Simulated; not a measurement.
Input

```yaml
crystal:
  lattice:
    - [3.3391198193, 0.0, 0.0]
    - [-1.6695599097, 2.8917625898, 0.0]
    - [0.0, 0.0, 5.1942832988]
  atoms:
    - { symbol: Sc, position: [0.3333333333, 0.6666666667, 0.25] }
    - { symbol: Sc, position: [0.6666666667, 0.3333333333, 0.75] }
hamiltonian:
  xc: blyp
  pseudopotentials:
    kind: paw_fr
    paw:
      Sc: "pseudopotentials/Sc.paw"
basis:
  ecutwfc: 420
  fft_grid_basis: typed
kpoints:
  mp_grid: { grid: [11, 11, 6], shift: [0, 0, 0] }
magnetization:
  noncollinear: true
  spin_orbit: true
scf:
  occupations: { method: fermi_dirac, width: 0.1 }
```

Terminal output

```
Engine: dft, x86_64-unknown-linux-gnu
Pseudopotentials: kind: paw_fr
Pseudopotential: Sc, paw_fr, valence charge 11, recommended cutoff 420 eV (normal) 
Functional definition: BLYP
  parameter beta = 0.0042
  parameter a = 0.04918
  parameter b = 0.132
  parameter c = 0.2533
  parameter d = 0.349
  exchange = b88_x(beta = beta)
  correlation = lyp_c(a = a, b = b, c = c, d = d)
non-collinear run that drives no moment, with spin-orbit: no starting moment large enough to seed its density (crystal.atoms[].spin), no starting occupations that ask for one, no magnetisation constraint and no magnetic field, so the semilocal B_xc is pinned to zero
Crystal: 2 atoms, lattice volume = 50.156 Å³
Basis set: ecut = 420 eV, 977 PW (Γ), exchange–correlation on 48×48×72 points (8 copies of the dense FFT grid, shifted against one another)
Bands: 30, of which v1, the nominal top of the filled ones, is band 22 counted from 1 (21 counted from 0)
Symmetry: 24 space group operations + 24 with time reversal
Magnetic group: BNS 194.264 (UNI 1494), of the structure as read, at distance tolerance 3.7e-5 Å
k-points: 64 of 726
Projection manifold: j_resolved (fully-relativistic pseudo-atomic orbitals)
Non-local potential: Sc, projectors of the file, l = 0: 3, l = 1: 4, l = 2: 6, l = 3: 2
PAW form: soft (Blöchl's): semilocal exchange-correlation on the pseudo side does not see the compensation charge
PAW frozen core: Sc, regenerated for the run's functional, and the local potential with it (the file was generated under x = pbe(κ = 0.804, μ = 0.2195149727645171), c = pbe(β = 0.06672455060314922))
PAW one-centre angular grid: Sc, 590 points (default); XC on 179 of its mesh's 2593 points in the sphere
Initial density: superposition of atomic densities (chi_scale 0.1, normalization cell)
Initial wavefunctions: pseudopotential atomic-orbital guess
Functional: x = b88, c = lyp
SCF iter   1: F=—  HF=-4283.748544 eV  |F-HF|=—  |Δ(HF+E_count)|=         —  Δρ=1.41e-2  dr2=1.37e-1  dr2_m=0.00e0 (ungated)  ethr=3.10e-3  |M|=0.00e0 ∫|m|=0.00e0 μB  |m|>n=0.0e0 m-floor=0.0e0 τ_xc=0.0e0  β_m=0.30  ⟨swp⟩=4.9  Hψ=4825  notcnv=0
SCF iter   2: F=—  HF=-4283.734584 eV  |F-HF|=—  |Δ(HF+E_count)|=   1.40e-2  Δρ=1.03e-2  dr2=7.43e-2  dr2_m=0.00e0 (ungated)  ethr=6.23e-4  |M|=0.00e0 ∫|m|=0.00e0 μB  |m|>n=0.0e0 m-floor=0.0e0 τ_xc=0.0e0  β_m=0.65  ⟨swp⟩=2.0  Hψ=1394  notcnv=0
SCF iter   3: F=—  HF=-4283.735306 eV  |F-HF|=—  |Δ(HF+E_count)|=   7.22e-4  Δρ=1.49e-3  dr2=9.38e-4  dr2_m=0.00e0 (ungated)  ethr=3.38e-4  |M|=0.00e0 ∫|m|=0.00e0 μB  |m|>n=0.0e0 m-floor=0.0e0 τ_xc=0.0e0  β_m=0.75  ⟨swp⟩=3.0  Hψ=1792  notcnv=0
SCF iter   4: F=—  HF=-4283.736672 eV  |F-HF|=—  |Δ(HF+E_count)|=   1.37e-3  Δρ=3.61e-4  dr2=7.26e-5  dr2_m=0.00e0 (ungated)  ethr=4.26e-6  |M|=0.00e0 ∫|m|=0.00e0 μB  |m|>n=0.0e0 m-floor=0.0e0 τ_xc=0.0e0  β_m=0.80  ⟨swp⟩=2.1  Hψ=1225  notcnv=0
SCF iter   5: F=—  HF=-4283.736726 eV  |F-HF|=—  |Δ(HF+E_count)|=   5.35e-5  Δρ=5.02e-5  dr2=1.22e-6  dr2_m=0.00e0 (ungated)  ethr=3.30e-7  |M|=0.00e0 ∫|m|=0.00e0 μB  |m|>n=0.0e0 m-floor=0.0e0 τ_xc=0.0e0  β_m=0.83  ⟨swp⟩=3.0  Hψ=1857  notcnv=0
SCF iter   6: F=-4283.736726 eV  HF=-4283.736726 eV  |F-HF|=1.98e-8  |Δ(HF+E_count)|=   7.54e-7  Δρ=8.64e-6  dr2=2.51e-8  dr2_m=0.00e0 (ungated)  ethr=4.55e-10  |M|=0.00e0 ∫|m|=0.00e0 μB  |m|>n=0.0e0 m-floor=0.0e0 τ_xc=0.0e0  ⟨swp⟩=2.9  Hψ=2083  notcnv=0
SCF 1 converged in 6 iterations: F = -4283.736726 eV  dr2 = 2.51e-8
SCF converged after 6 iterations
Magnetization: |M| = 0.0000 μB,  M = (+0.0000, +0.0000, +0.0000) μB
Absolute magnetization: 0.0000 μB (∫|m|)
  site 0: m = (+0.0000, +0.0000, +0.0000) μB, |m| = 0.0000 μB  (R = 1.33 Å)
  site 1: m = (+0.0000, +0.0000, +0.0000) μB, |m| = 0.0000 μB  (R = 1.33 Å)
Free energy (F): -4283.736726 eV
Harris-Foulkes:  -4283.736726 eV  (|F-HF|=1.98e-8)
Internal energy: -4283.608516 eV  (E = F + TS)
E sigma→0 (E₀):  -4283.672621 eV
Entropy (-TS):   -0.128210 eV (-64.105 meV/atom)
Fermi energy:    9.489924 eV
--- Per-component energies (eV) ---
  E_band       = -332.781958
  E_kinetic    = 520.786041
  E_local      = -1707.654638  (includes V_loc(G=0)·N_el)
  E_nonlocal   = 168.149146
  E_hartree    = 585.228393
  E_xc         = -204.246561
  E_vxc        = -252.588560  (∫ρ·V_xc dr)
  E_paw        = -1927.267698  (= ΣΔE_a)
  E_vpaw       = -231.934991  (= ΣTr[D̂ρ^β])
  E_aug_tail   = 0.000021  (compensation charges beyond the density's cutoff)
  E_ewald      = -1718.637906
  E_core_change = 0.034687  (= ΣΔE_core)
  E_smearing   = -0.128210  (= −TS)
  E_closure    = 0.000000  (closes the sum)
  Σ components = -4283.736726   (vs F -4283.736726, Δ=0.00e0)
```

Cost: a run of the calculation behind this (2 atoms in its input) took 2.7 s of wall time on 4 threads (processor not recorded). The program was a development build.
